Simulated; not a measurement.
Th2N3 (La2O3-type structure)

Computed with an electronic-structure code (plane waves, PAW, 420 eV cutoff): PBE, scalar-relativistic, no spin polarisation, 8×8×6 k-mesh, Gaussian smearing of 0.05 eV. The datasets are the program's generated set soft_2.

```
CELL_PARAMETERS angstrom
3.91540 0.00000 0.00000
-1.95770 3.39084 0.00000
0.00000 0.00000 6.14441
ATOMIC_POSITIONS crystal
Th 0.33333 0.66667 0.24913
Th 0.66667 0.33333 0.75087
N 0.00000 0.00000 0.00000
N 0.33333 0.66667 0.64157
N 0.66667 0.33333 0.35843
```

The start was a prototype's sites filled with these elements; the Crystallography Open Database holds the compound in this structure.

The run above is the reference. The same cell was run again with other input settings; several of them aren't fit for production, so the rows show the settings' effect and aren't properties of the material.

| keys changed | outcome | ΔE (meV/atom) | P (GPa) | gap on the mesh (eV) | cell moment (μB) | largest force component (eV/Å) | SCF iterations | rough core-seconds | new warnings |
| --- | --- | --- | --- | --- | --- | --- | --- | --- | --- |
| none (reference) | converged | 0.0 | 0.0 | metal | – | 0.001 | – | – | – |
| kpoints.mp_grid.grid: [8, 8, 6] → [5, 5, 4] | converged | -1.0 | -0.1 | metal | – | 0.009 | 7 | 2.6 | – |
| scf.mixing.algorithm: "anderson"; scf.mixing.beta: 0.5; scf.mixing.ndim: 2; scf.occupations.method: "gaussian" → "cold"; scf.occupations.width: 0.05 → 0.001 | converged | 0.1 | 0.0 | metal | – | 0.020 | 16 | 10 | – |
| kpoints.mp_grid.grid: [8, 8, 6] → [6, 6, 5]; scf.algorithm: "density_mixing" | converged | -0.1 | 0.2 | metal | – | 0.005 | 7 | 3 | – |
| scf.mixing.preconditioner: "local_kerker" | converged | 0.0 | 0.0 | metal | – | 0.001 | 7 | 6 | – |
| scf.eigensolver.kind: "davidson"; basis.precision: "f64"; basis.xc_grid: 2; scf.n_extra_bands: 2 | converged | 0.0 | 0.0 | metal | – | 0.001 | 9 | 11 | – |

These changes also left energy (to 0.1 meV/atom), pressure, gap, moment and forces as in the reference: scf.eigensolver.kind: "davidson" | crystal.symmetry: {"detect": false}.

ΔE is the energy with the smearing extrapolated to zero. It is left out where the change alters the Hamiltonian or the spin treatment. The varied runs start from atomic densities (corrected by the program's trained start where that serves), with the default search for lower states unless a row changes it.

**Question.** What happens with these changes: scf.occupations.width: 0.05 → 0.025; accuracy: "low"?

**Answer.** outcome converged, ΔE (meV/atom) 0.0, P (GPa) 0.0, gap on the mesh (eV) metal, largest force component (eV/Å) 0.003, SCF iterations 8, rough core-seconds 6.

Changing scf.mixing.preconditioner only steers the path to self-consistency, so the energy stays within 0.5 meV/atom.

Changing scf.eigensolver.kind only steers the path to self-consistency, so the energy stays within 0.5 meV/atom.

1 further run (cut off, refused for memory, with changed atoms or starts, or in doubt) is left out.

Of the reference: For elements this heavy, spin–orbit coupling would shift levels and gaps; it isn't included here. The cell is a metal with an odd number of electrons, and spin polarisation wasn't tried.

Hardware for the timed runs behind this: 4 threads of Arm Neoverse V2. The hosts were shared, and the program was a development build.
